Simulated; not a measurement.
## Energy, volume and coordination in ZrNbTe₃

These are results of an electronic-structure code, DFT PBE, scalar-relativistic, plane waves, PAW, not measurements. Settings: cutoff 420 eV, Γ-centred meshes spaced at most about 0.3 Å⁻¹, and about 0.25 Å⁻¹ or finer for metals (2π included), Gaussian smearing. Spin is collinear.

These are static total energies at zero pressure. Rows are sorted by volume; energies count from the lowest form computed. Coordination counts Te atoms around Nb and Zr (those within 1.25 times the shortest such distance or 1.15 times the sum of covalent radii; a plus sign parts nearer from farther groups; the shortest distance is added where it is long for a bond).

```tsv
row	form	source	atoms	coordination	V (Å³/atom)	gap on mesh (eV)	moments	ΔE (meV/atom)
1	cubic perovskite type, Pm-3m	invented	5	Zr 12 from 3.8 Å, Nb 6	31.2	0	parallel, 1.7 μB	471
2	R-3m	invented	5	Zr 6, Nb 6	32.2	0	parallel, 2.8 μB	?
3	cubic perovskite type, Pm-3m	invented	5	Zr 6, Nb 12 from 3.9 Å	34.0	0	parallel, 3.2 μB, with smaller opposite ones on Te	558
4	P-62m	invented	5	Zr 6, Nb 12 from 3.9 Å	34.2	0	parallel, 0.8 μB	863
5	P4mm	invented	5	Zr 1+4, Nb 4	39.1	0	parallel, 1.7 μB	0
```

The cell of row 2:

Space group R-3m:H (No. 166). a = 6.717 Å, b = 6.717 Å, c = 12.348 Å, α = 90.00°, β = 90.00°, γ = 120.00°
| atom | site | symmetry | x | y | z |
| --- | --- | --- | --- | --- | --- |
| Zr | 3b | -3m | 0.3333 | 0.6667 | 0.1667 |
| Nb | 3a | -3m | 0.0000 | 0.0000 | 0.0000 |
| Te | 9e | .2/m | 0.1667 | 0.3333 | 0.3333 |

Task: Estimate the missing energy, and say where the row ranks.

Result: 0.52 eV/atom, which puts it above row 1 and below row 3. Counting Te atoms around Nb and Zr, row 2 has Zr 6, Nb 6 and the lowest form (row 5) has Zr 1+4, Nb 4.

An observed structure of this formula, if there is one, may be missing.

No dispersion correction is applied, so the spacing and binding between layers, chains or molecules are poorly described (P4mm), and this can change margins and order among such cells. Spin–orbit coupling, which can matter for Te, is left out. Another magnetic order may lie lower. Cells relaxed within their symmetry can be saddle points. Some candidate types were left out of the draw beforehand, so a known form may be missing.
